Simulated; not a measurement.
## AgF (wurtzite) under strain

AgF in the wurtzite structure, relaxed with r2SCAN in a PAW code. The symmetry is P6_3mc (No. 186, hexagonal); conventional cell a = 3.086 Å, c = 7.444 Å, 15.35 Å³ an atom. Ag is surrounded by 4 F at 2.15–2.38 Å; F is surrounded by 4 Ag at 2.15–2.38 Å.

The axes x, y and z are those of this cell:
```
Ag F
1.0
     3.08593    0.00000    0.00000
    -1.54296    2.67249    0.00000
     0.00000    0.00000    7.44387
Ag F
2 2
Cartesian
  0.0000 1.7817 0.3217
  1.5430 0.8908 4.0437
  0.0000 1.7817 2.4697
  1.5430 0.8908 6.1917
```

Unstrained: The PBE gap is indirect, 0.367 eV (k = (-0.047, 0.422, 0) to Γ), below the direct gap of 0.777 eV at Γ. The r2SCAN gap is indirect, 0.733 eV (k = (-0.047, 0.422, 0) to Γ), below the direct gap of 1.184 eV at Γ. HSE06 gives an indirect gap of 1.866 eV, from k = (-0.047, 0.422, 0) to Γ; the least direct gap is 2.456 eV at Γ. Meshes: PBE 12×12×4, r2SCAN 12×12×4, HSE06 6×6×2. Strains are changes of length per length. After each strain the atoms were relaxed again with r2SCAN within the symmetry that the strain leaves, so tilts or polar shifts that break it weren't tested; points keep the names that they have in the unstrained zone. (Calculated; spin-unpolarised; the phase may be known or hypothetical.)

Changes of the least gap in eV (an overlap counts as a negative gap):
```
                                                      strain  volume change (%)  space group     PBE  r2SCAN   HSE06  energy rise, r2SCAN (meV/atom)
                                     uniaxial +0.5 % along z               +0.5       P6_3mc  -0.004  -0.001  -0.002                             0.3
epitaxial +2.0 % in the xy plane, free normal strain -0.86 %               +3.1       P6_3mc  +0.029  +0.020  +0.038                             2.1
                            isotropic +3.0 % on every length               +9.3       P6_3mc  +0.026  +0.028  +0.059                            26.2
```

Uniaxial +0.5 % along z, other directions held. HSE06: the gap goes from 1.866 to 1.864 eV (-0.002 eV); the edges go from (-0.047, 0.422, 0) → Γ to (-0.057, 0.427, 0) → Γ. Stress change with r2SCAN, compression positive: xx -0.29, yy -0.29, zz -1.39 GPa.

Epitaxial +2.0 % in the xy plane, free normal strain -0.86 %. HSE06: the gap goes from 1.866 to 1.904 eV (+0.038 eV); the edges go from (-0.047, 0.422, 0) → Γ to (-0.068, 0.417, 0) → Γ. Stress change with r2SCAN, compression positive: xx -1.01, yy -1.01, zz -0.03 GPa.

Isotropic +3.0 % on every length. HSE06: the gap goes from 1.866 to 1.925 eV (+0.059 eV); the edges go from (-0.047, 0.422, 0) → Γ to (0.146, 0.307, 0) → Γ. Stress change with r2SCAN, compression positive: xx -3.28, yy -3.28, zz -9.59 GPa.

Spin-orbit coupling is left out.

Where an edge lies off the special points, it is a point of the mesh or the k point where a search put PBE's edge or least direct gap, reused for the other functionals, whose own edges may lie a little apart.

Coordinates of k points refer to the reciprocal vectors of the primitive cell of the runs.

The meshes of the hybrids are coarse, so their gaps aren't converged to the digits shown.

Wall-clock times with 4 atoms in the input: PBE single point (4 runs), 3.8 to 4.2 s each; r2SCAN single point (4 runs), 7.3 to 9 s each; HSE06 single point (4 runs), 40 to 45 s each. They ran on 2 threads (processor not recorded). Launch command: `dft run input.yaml --threads 2 --pin off --max-ram 2211MiB --backend cpu --events-out ev --progress --plain --runs-dir out`. The times give a sense of scale, and aren't a controlled comparison. The program was a development build.
